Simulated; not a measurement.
Method: DFT PBE, scalar-relativistic, plane waves, PAW. Settings: cutoff 420 eV, Γ-centred meshes spaced at most about 0.3 Å⁻¹, and about 0.25 Å⁻¹ or finer for metals (2π included), Gaussian smearing. No spin polarisation.

Temperature and zero-point effects are left out.

Two forms of InGe2O2 were relaxed alike.

A.

Space group P-3m1 (No. 164). a = 3.618 Å, b = 3.618 Å, c = 8.549 Å, α = 90.00°, β = 90.00°, γ = 120.00°
| atom | site | symmetry | x | y | z |
| --- | --- | --- | --- | --- | --- |
| In | 1a | -3m. | 0.0000 | 0.0000 | 0.0000 |
| Ge | 2d | 3m. | 0.6667 | 0.3333 | 0.3504 |
| O | 2d | 3m. | 0.6667 | 0.3333 | 0.5820 |

B.

Space group I4/mmm (No. 139). a = 4.401 Å, b = 4.401 Å, c = 10.204 Å, α = 90.00°, β = 90.00°, γ = 90.00°
```json
{"atom": "In", "site": "2a", "symmetry": "4/mmm", "x": "0.0000", "y": "0.0000", "z": "0.0000"}
{"atom": "Ge", "site": "4d", "symmetry": "-4m2", "x": "0.0000", "y": "0.5000", "z": "0.2500"}
{"atom": "O", "site": "4e", "symmetry": "4mm", "x": "0.5000", "y": "0.5000", "z": "0.2255"}
```

**Question.** Which would you expect to be lower, and how large is the difference?

**Answer.** A is lower, by 0.33 eV/atom. A has space group P-3m1 (No. 164), 19.4 Å³/atom and no gap on its mesh; B has space group I4/mmm (No. 139), 19.8 Å³/atom and no gap. The shortest distance is 1.98 Å (Ge–O) in A and 2.21 Å (Ge–O) in B. In A, around In lie 6 In at 3.62 Å, 6 Ge at 3.65 Å and 6 O at 4.14 Å; Ge has 1 O at 1.98 Å, 3 O at 2.17 Å, 3 Ge at 3.30 Å, 6 Ge at 3.62 Å and 3 In at 3.65 Å; O is surrounded by 1 Ge at 1.98 Å, 3 Ge at 2.17 Å, 3 O at 2.52 Å, 6 O at 3.62 Å, 9 Ge at 4.13–4.22 Å and 3 In at 4.14 Å. In B, around In lie 2 O at 2.80 Å; around Ge lie 4 O at 2.21 Å; O is surrounded by 4 Ge at 2.21 Å and 1 In at 2.80 Å. Both come from invented guesses.

In P-3m1, I4/mmm an odd number of electrons in the primitive cell allows no gap without spin; a larger cell or a magnetic state could open one. Cells relaxed within their symmetry can be saddle points.
